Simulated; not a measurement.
PaH3 (BiF3-type structure)

Computed with an electronic-structure code (plane waves, PAW, 420 eV cutoff): PBE+U (U_eff = 3 eV on Pa 5f), scalar-relativistic, collinear spin, 10×10×10 k-mesh, Gaussian smearing of 0.05 eV. The datasets are the program's generated set soft_2.

```xyz
4
Lattice="0.0000 2.7230 2.7230 2.7230 0.0000 2.7230 2.7230 2.7230 0.0000" Properties=species:S:1:pos:R:3 pbc="T T T"
Pa    0.0000    0.0000    0.0000
H     2.7230    2.7230    2.7230
H     1.3615    1.3615    1.3615
H     4.0845    4.0845    4.0845
```

The structure was built from a prototype; whether the compound forms in it isn't claimed.

Magnetic state: ferromagnetic, site spin moments Pa 1.30 μB.

Cell and atoms are those of this level's equilibrium.

The electronic state has lower symmetry than the lattice and leaves a non-hydrostatic stress of up to 0.6 GPa in this cell.

Path: Γ–X–U | K–Γ–L–W–X, with Γ = (0.000, 0.000, 0.000), X = (0.500, 0.000, 0.500), U = (0.625, 0.250, 0.625), K = (0.375, 0.375, 0.750), L = (0.500, 0.500, 0.500), W = (0.500, 0.250, 0.750) in reciprocal vectors of the calculation's cell.

Bands as a text map, energy in eV from the Fermi level (dashes), each leg drawn with the same width, + spin up, o spin down, # both:
```
  4.86 |    o++  +++o#+  +o o      oo ####o+ +     o    
  4.57 |oooo#     + ++o#+ +#oooooooo #    +oooooooo  +  
  4.29 |  o           + #oooo      oo#####o++           
  4.00 |oo #+  oo  +       ++ooooooo+               + oo
  3.71 |oo# o#o  ooo#oooooooooooooo##ooooooooo  oooooo  
  3.43 |o#+# #######o#o#o#oo+#oooo##ooooooooooooooo#####
  3.14 |++oo#ooooo  +++#######+++#+ o+########++++#ooooo
  2.86 |++o##+#++######+++#+#++++++#+#####++#+########++
  2.57 |oo+# #+ +++### ++### #ooo+  # ++++#o##     +#+  
  2.29 |+ ++++++++++ o#o #+o+ +++oo#++     #++++++++++++
  2.00 |++  o       ++#oo o+o#+++ #+       + ++++++o    
  1.71 |  o+            o   o    ++       o             
  1.43 |   o           + o o##    +         +     o     
  1.14 | o+             + o o    o       o+#o           
  0.86 |o #              ++++#oooooo      o  o   o      
  0.57 |o#                   +ooo#+ooooooo+   ooo       
  0.29 |#+                    +#+  + oooo+              
  0.00 |++-------------------+#+#---+++++---------------
 -0.29 |+#+                ++++++#+++++++               
 -0.57 |   ++++++++++++++++++o    ++++++++++++++++++++++
 -0.86 |          ++++ +++   +    o       ++       ++   
 -1.14 |  #           +           +         +     +     
 -1.43 |                           o         +++++      
 -1.71 |                    #      +                    
 -2.00 |   o                        #                   
 -2.29 |   +                         #oo                
 -2.57 |                   o          ++#               
 -2.86 |    o  oo          +             o            oo
        Γ      X      UK       Γ       L       W       X
```

By these bands, is it a metal or an insulator, and if it has a gap, where are the band edges on this path?

A metal: bands cross the Fermi level.

With a Hubbard U or exact exchange the result depends on the state in which the open shell ends, and a lower one can't be excluded. Scalar-relativistic only: spin–orbit splittings of the heavy atoms' levels are missing. The order of the orbitals lowers the symmetry, along an axis that is one of several equivalent ones. Site moments are of spin, integrated over atomic spheres. A U this large suits insulating oxides and halides; in metallic or weakly ionic compounds it tends to overlocalise the f shell and to swell the cell, often by several per cent. Moments, order and f weight that it makes in a metal aren't predictions.

Time and hardware: the run behind this (4 atoms in its input, 2 SCF iterations) took 43 s on 2 threads (processor not recorded). The command was `dft run input.yaml --threads 2 --pin off --max-ram 2662MiB --backend cpu --events-out ev --progress --plain --runs-dir out`. The program was a development build.
